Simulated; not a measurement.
An added Si started as a split pair with a Si atom in diamond Si, 65 atoms, charge 0

All numbers come from an electronic-structure code (PAW, plane waves, no spin–orbit coupling) at the single k point (¼, ¼, ¼) without its symmetry partners. The atoms were relaxed with PBEsol in a fixed cell; other functionals are single points on those atoms unless said otherwise. The valence top and gap of the host come from its small cell on a dense mesh, with the band extrema sought between the mesh points, lined up by the mean potential, PBEsol gap 0.46 eV, r²SCAN gap 0.76 eV.

Relaxed structure:

```yaml
crystal:
  lattice:
    - [10.86558, 0.00000, 0.00000]
    - [0.00000, 10.86558, 0.00000]
    - [0.00000, 0.00000, 10.86558]
  atoms:
    - { symbol: Si, position: [0.00038, 0.99982, 0.00248] }
    - { symbol: Si, position: [0.00053, 0.00005, 0.49983] }
    - { symbol: Si, position: [0.00033, 0.50025, 0.99876] }
    - { symbol: Si, position: [0.00024, 0.49967, 0.50106] }
    - { symbol: Si, position: [0.50073, 0.99987, 0.99882] }
    - { symbol: Si, position: [0.50006, 0.99975, 0.50111] }
    - { symbol: Si, position: [0.50109, 0.50063, 0.99981] }
    - { symbol: Si, position: [0.41787, 0.41735, 0.42448] }
    - { symbol: Si, position: [0.12563, 0.12513, 0.12768] }
    - { symbol: Si, position: [0.12078, 0.12041, 0.63080] }
    - { symbol: Si, position: [0.12384, 0.62568, 0.12596] }
    - { symbol: Si, position: [0.12363, 0.62434, 0.62858] }
    - { symbol: Si, position: [0.62614, 0.12346, 0.12598] }
    - { symbol: Si, position: [0.62475, 0.12316, 0.62857] }
    - { symbol: Si, position: [0.62572, 0.62529, 0.12646] }
    - { symbol: Si, position: [0.62817, 0.62771, 0.62661] }
    - { symbol: Si, position: [0.24987, 0.24946, 0.00092] }
    - { symbol: Si, position: [0.24457, 0.24409, 0.50933] }
    - { symbol: Si, position: [0.25147, 0.75020, 0.00424] }
    - { symbol: Si, position: [0.24647, 0.75164, 0.50499] }
    - { symbol: Si, position: [0.75065, 0.25105, 0.00419] }
    - { symbol: Si, position: [0.75209, 0.24601, 0.50501] }
    - { symbol: Si, position: [0.74972, 0.74919, 0.00014] }
    - { symbol: Si, position: [0.75652, 0.75607, 0.50817] }
    - { symbol: Si, position: [0.37626, 0.37585, 0.12438] }
    - { symbol: Si, position: [0.37080, 0.37025, 0.63181] }
    - { symbol: Si, position: [0.37708, 0.87872, 0.12705] }
    - { symbol: Si, position: [0.37537, 0.87554, 0.62693] }
    - { symbol: Si, position: [0.87926, 0.37656, 0.12702] }
    - { symbol: Si, position: [0.87610, 0.37489, 0.62686] }
    - { symbol: Si, position: [0.87481, 0.87442, 0.12619] }
    - { symbol: Si, position: [0.87998, 0.87957, 0.62960] }
    - { symbol: Si, position: [0.25074, 0.00067, 0.25203] }
    - { symbol: Si, position: [0.24950, 0.99821, 0.75310] }
    - { symbol: Si, position: [0.24852, 0.49598, 0.25073] }
    - { symbol: Si, position: [0.24997, 0.50029, 0.75245] }
    - { symbol: Si, position: [0.75038, 0.99984, 0.25053] }
    - { symbol: Si, position: [0.75092, 0.00054, 0.75364] }
    - { symbol: Si, position: [0.75356, 0.50406, 0.25160] }
    - { symbol: Si, position: [0.74916, 0.49815, 0.75006] }
    - { symbol: Si, position: [0.37321, 0.12555, 0.38041] }
    - { symbol: Si, position: [0.37531, 0.12507, 0.87596] }
    - { symbol: Si, position: [0.36601, 0.63483, 0.36909] }
    - { symbol: Si, position: [0.37491, 0.62588, 0.87716] }
    - { symbol: Si, position: [0.87572, 0.12470, 0.37611] }
    - { symbol: Si, position: [0.87452, 0.12605, 0.87957] }
    - { symbol: Si, position: [0.87695, 0.62832, 0.37959] }
    - { symbol: Si, position: [0.87405, 0.62494, 0.87491] }
    - { symbol: Si, position: [0.00120, 0.25026, 0.25204] }
    - { symbol: Si, position: [0.99860, 0.24904, 0.75320] }
    - { symbol: Si, position: [0.00021, 0.74994, 0.25050] }
    - { symbol: Si, position: [0.00099, 0.75051, 0.75361] }
    - { symbol: Si, position: [0.49638, 0.24814, 0.25078] }
    - { symbol: Si, position: [0.50072, 0.24942, 0.75254] }
    - { symbol: Si, position: [0.50458, 0.75307, 0.25173] }
    - { symbol: Si, position: [0.49867, 0.74867, 0.75014] }
    - { symbol: Si, position: [0.12604, 0.37275, 0.38042] }
    - { symbol: Si, position: [0.12557, 0.37491, 0.87588] }
    - { symbol: Si, position: [0.12512, 0.87522, 0.37608] }
    - { symbol: Si, position: [0.12661, 0.87406, 0.87948] }
    - { symbol: Si, position: [0.63536, 0.36557, 0.36907] }
    - { symbol: Si, position: [0.62631, 0.37447, 0.87711] }
    - { symbol: Si, position: [0.62880, 0.87657, 0.37963] }
    - { symbol: Si, position: [0.62544, 0.87357, 0.87501] }
    - { symbol: Si, position: [0.57746, 0.57700, 0.42223] }
```

Chemical potentials μ are those of reference phases of the elements at zero temperature by the same functional (the usual solids, diamond for C, grey Sn, and the molecules H2, N2, O2, F2, Cl2, Br2 and S8).

```tsv
functional	E(defect) − E(host) − Σ nμ + q·E_VBM (eV)	monopole (eV)	alignment (eV)	formation energy at E_F = VBM (eV)	moment (μB)	wall time, shared host
PBEsol	3.30	0.00	0.00	3.30	0 (no spin)	77 s on NVIDIA H100 (relaxation)
```

(1) Estimate the formation energy and moment that r²SCAN gives on these atoms.

r²SCAN one-electron levels near the gap (the ten most localised at most), from the host's valence top:

```
level (eV)  spin  filling  atoms sharing it  element of the atom with most weight
     -0.17  both     2.00              21.7                                spread
      0.00  both     2.00              21.4                                spread
      0.81  both     0.00              37.3                                spread
      1.01  both     0.00              41.2                                spread
```

One k point and a cell of this size can leave errors of several tenths of an eV in such numbers.

## Answers

(1) 4.38 eV at E_F = VBM, moment 0 (no spin).

The added atom and its partner share one lattice site as a dumbbell along a ⟨110⟩ direction, the familiar split form of the silicon self-interstitial. Its cost, 3.30 eV in PBEsol and 4.38 eV in r²SCAN, reflects crowding in an open tetrahedral network: no bond has to be left simply broken, but the extra atom forces its surroundings away from ideal sp³ angles and bond lengths. r²SCAN probably gives the higher value because it favours fourfold covalent bonding over the more compact, distorted bonding around the dumbbell. Since the defect is neutral, either energy is independent of the Fermi level, and both imply that such interstitials are rare in thermal equilibrium and arise mainly from irradiation, implantation or oxidation.

The listed states are spread over many atoms and lie at or close to the band edges, so they give no firm evidence for or against a localised gap state. Nor does the calculation establish the dumbbell as the most stable self-interstitial, as hexagonal, tetrahedral and other competing configurations were not compared.
